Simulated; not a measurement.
Level of theory: DFT PBE, scalar-relativistic, plane waves, PAW. Settings: cutoff 420 eV, Γ-centred meshes spaced at most about 0.3 Å⁻¹, and about 0.25 Å⁻¹ or finer for metals (2π included), Gaussian smearing. No spin polarisation.

These are static total energies at zero pressure.

Two relaxed structures of Si₂Sn:

A.

```
CELL_PARAMETERS angstrom
4.14723 0.00000 0.00000
-2.07362 3.59161 0.00000
0.00000 0.00000 10.19852
ATOMIC_POSITIONS crystal
Si 0.00000 0.00000 0.38487
Si 0.33333 0.66667 0.03410
Si 0.00000 0.00000 0.61513
Si 0.66667 0.33333 0.96590
Sn 0.66667 0.33333 0.70794
Sn 0.33333 0.66667 0.29206
```

B.

```
CELL_PARAMETERS angstrom
1.86199 1.07502 5.34037
-1.86199 1.07502 5.34037
0.00000 -2.15004 5.34037
ATOMIC_POSITIONS crystal
Si 0.19735 0.19735 0.19735
Si 0.46625 0.46625 0.46625
Sn 0.00311 0.00311 0.00311
```

Question: Which is lower in energy, and by how much?

Answer: A is lower, by 105 meV/atom. A has Si and Sn ordered on diamond sites, space group P-3m1 (No. 164), 25.3 Å³/atom and no gap on its mesh; B has space group R3m (No. 160), 21.4 Å³/atom and no gap. Counting Si atoms around Sn (those within 1.25 times the shortest such distance or 1.15 times the sum of covalent radii; the shortest distance is added where it is long for a bond), A has Sn 4 and B has Sn 7 from 3.0 Å. The lower one is the more open, so pressure narrows the difference. Even the lower one lies +0.16 eV/atom against the reference forms of the elements (uncorrected), so neither is stable at this level. Both come from invented guesses. The lowest form computed isn't among them: it has Si and Sn ordered on diamond sites, space group P-3m1 (No. 164), 25.3 Å³/atom and lies 27 meV/atom below the best shown.

The zero gap of P-3m1 may come from the functional, which often closes small gaps. Cells relaxed within their symmetry can be saddle points. Some structure types and database cells were kept out of the candidates from the start, so a known form may be missing.
